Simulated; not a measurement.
The elements of this relaxed trial crystal are hidden behind letters.

```
lattice vectors (Å)
   4.4249    0.0000    0.0000
  -2.2124    3.8321    0.0000
   0.0000    0.0000   10.8720
fractional positions
X 0.0000 0.0000 0.3912
X 0.0000 0.0000 0.6088
Z 0.3333 0.6667 0.0514
Z 0.6667 0.3333 0.6850
Z 0.3333 0.6667 0.3150
Z 0.6667 0.3333 0.9486
```

Level of theory: DFT PBE, scalar-relativistic, plane waves, PAW. Cutoff 420 eV, Γ-centred 12×12×4 mesh (6-atom cell), Gaussian smearing of 0.10 eV, no spin polarisation.

- Space group: P-3m1 (No. 164)
- Conventional cell: a = 4.425 Å, c = 10.872 Å
- Volume per atom: 30.73 Å³
- Density: 4.78 g/cm³
- Formation energy: +0.11 eV/atom
- Gap on the 12×12×4 mesh of the 6-atom cell: 0 eV (the bands overlap slightly)

Energies are uncorrected and count from the elements' standard states at the same level.

Question: X is a p-block element of period 3 and Z is a p-block element of period 5. Which elements are they?

Answer: X = Si, Z = Sn, so the formula is SiSn2. Density times volume gives a mean mass of 4.78 × 30.73/1.6605 = 88.5 u per atom, and this set has 88.5 u. Around Si lie 1 Si at 2.37 Å and 3 Sn at 2.69 Å; Sn on its first site is surrounded by 4 Sn at 2.79–2.87 Å; around Sn on its second site lie 3 Si at 2.69 Å and 1 Sn at 2.87 Å. Other sets within the hints have nearly the same mass, so mass alone doesn't settle it; this one was computed.

The zero gap may come from the functional, which often closes small gaps, or the cell may be a true semimetal. A structure relaxed within its symmetry needn't be a true minimum.

Wall times with 6 atoms in the input, where recorded: PBE single point, 4.2 s; PBE cell relaxation (2 runs), 36 s to 1.9 min each. They ran on one thread of Intel Xeon at 2.7 GHz. Launch command: `dft run input.yaml --threads 1 --pin off --max-ram 2560MiB --backend cpu --events-out ev --progress --plain --runs-dir out`. Each time covers all that its run computed. The hosts were shared, so the times are rough. The program was a development build.
